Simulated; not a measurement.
Formation energy of NaFeO2-type KLuSe₂

The computed numbers are results of PBE, scalar-relativistic (no spin polarisation) in a plane-wave PAW code at 420 eV, 10×10×10 k-mesh, Gaussian smearing of 0.05 eV; PAW files: the program's generated set soft_2.

The structure was built from a prototype; whether the compound forms in it isn't claimed.

It takes space group R-3m (No. 166, trigonal). The conventional cell has a = 4.140 Å, b = 4.140 Å, c = 23.003 Å, α = 90.00°, β = 90.00°, γ = 120.00°. Around K (site symmetry -3m) lie 6 Se at 3.31 Å. Around Lu (site symmetry -3m) lie 6 Se at 2.85 Å. Se (site symmetry 3m) is surrounded by 3 Lu at 2.85 Å. (Shells end 15 % past the nearest neighbour.)

The elements were computed in their standard states with the same datasets, cutoff and functional. Absolute energies hang on the potentials; compare differences alone.

Energy of the relaxed cell (4 atoms, smearing extrapolated to zero): -27215.206 eV. Elements, in eV/atom: K -1537.782, Lu -14732.426, Se -5469.079.

What is the formation energy?

[-27215.206 − (1 × -1537.782 + 1 × -14732.426 + 2 × -5469.079)] / 4 = -1.71 eV/atom, or -165 kJ per mole of atoms.

The value is for 0 K, without zero-point energy. Uncorrected semilocal values for oxides, chalcogenides and halides often miss by tenths of an eV an atom. A negative value shows stability against the elements alone, not against other compounds or structures.

Bader charges against formal ones: K +0.78 (+1), Lu +1.85 (+3), Se −1.32 (−2). The cations give up 66 % of the formal charge; Bader charges stay under formal ones because the anions' density reaches into the cations' basins.

Formal charges K⁺, Lu³⁺, Se²⁻ balance and leave closed shells on every ion, so a band insulator is expected, and the gap is 1.99 eV.

Kohn–Sham gaps of semilocal functionals lie under measured ones, often by a third or more. These numbers lack spin–orbit coupling.

The PBE single point behind this (4 atoms in its input) needed 87 s of wall time on 2 threads of Arm Neoverse V1, with a peak memory of 1.3 GiB. Launch command: `dft run input.yaml --threads 2 --pin off --max-ram 2662MiB --backend cpu --events-out ev --progress --plain --runs-dir out`. The host was shared, so the time is rough. The program was a development build.
